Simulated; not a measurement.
Relaxed free-standing sheet of GdSeI:

```
CELL_PARAMETERS angstrom
4.10053 0.00000 0.00000
-2.05027 3.55116 0.00000
0.00000 0.00000 32.00000
ATOMIC_POSITIONS crystal
Gd 0.00000 0.00000 0.50749
Se 0.33333 0.66667 0.55379
I 0.33333 0.66667 0.43872
```

Computed with DFT PBE+D3(BJ), scalar-relativistic, plane waves, PAW. Cutoff 420 eV; k points 9×9×1 on the computed 3-atom cell (Γ-centred); Gaussian smearing, width 0.02 eV; collinear spin with starting moments 7.6 0.0 0.0 μB. The sheet is isolated along c (Coulomb cut-off).

* Band gap on the sampled k points: 1.60 eV
* Least direct gap: 1.70 eV
* Ionisation potential from the Kohn-Sham band edge: 6.93 eV (top face), 6.11 eV (bottom face)
* Electron affinity from the Kohn-Sham band edge: 5.33 eV (top face), 4.51 eV (bottom face)
* Moment: 7.00 μB per cell
* Bader charges (e): Gd1 1.67, Se2 -1.04, I3 -0.63

The state reached may not be the lowest one. Spin-orbit coupling is left out, which matters for the bands of heavy elements. Without a Hubbard U the f levels lie too near the Fermi level, so gaps, band edges and the localisation of f electrons are unreliable. The sheet is a generated trial structure of the 1H type, which may not exist. Semilocal functionals without U can misjudge the magnetic state of such a slab.

Time and hardware: the PBE+D3(BJ) single point behind this (3 atoms in its input) needed 40 s of wall time on 4 threads of Intel Xeon 6975P-C (Granite Rapids), with a peak memory of 1.4 GiB. The command was `dft run input.yaml --threads 4 --pin off --max-ram 10240MiB --backend cpu --events-out ev --progress --plain --runs-dir out`. The host was shared with other jobs. The program was a development build.
